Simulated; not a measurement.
Base run

Input (lattice in Å, positions in fractions of it; a bare `kind: paw` takes the build's default datasets)
```yaml
crystal:
  lattice:
    - [1.759635, -0.958581, 5.135601]
    - [0.095498, 1.861905, 5.094756]
    - [-1.592106, -0.972129, 5.079383]
  atoms:
    - { symbol: Yb, position: [0.787299, 0.630739, 0.070156], spin: 1.0 }
    - { symbol: Ga, position: [1.239455, 1.173299, 0.588701] }
    - { symbol: "N", position: [0.989663, 0.870968, 0.313863] }
    - { symbol: "N", position: [0.539358, 0.401423, -0.147895] }
kpoints:
  mp_grid: { grid: [3, 3, 3] }
hamiltonian:
  xc: pbe
  pseudopotentials: { kind: paw }
  hubbard: { sites: [{ species: Yb, l: f, u_eff: 6.0 }] }
scf:
  occupations: { method: fermi_dirac, width: 0.15 }
output:
  forces: true
  stress: true
  eigenvalues: true
magnetization:
  spin_polarized: true
```

These are results of PBE+U, plane waves, PAW datasets (generated soft set 1) (development build), not measurements.

The cutoff used is 420 eV.

The stress includes the program's correction for the finite plane-wave basis.

The base run takes the build's default projectors for U.

It gives a pressure of -0.33 GPa and an rms force of 2.171 eV/Å.

(1) What changes with orthogonalised all-electron atomic projectors for U?

(2) What changes with atomic projectors for U?

Answers

(1) The pressure goes down by 0.36 GPa, the forces move by 95.7 meV/Å (rms).

(2) The pressure goes down by 0.18 GPa, the forces move by 29.4 meV/Å (rms).

The k-mesh is coarse, so these values belong to this mesh and can lie far from the converged ones. The cell is a model and need not be the structure known for this compound. With an open f shell the self-consistent state may not be the lowest one.
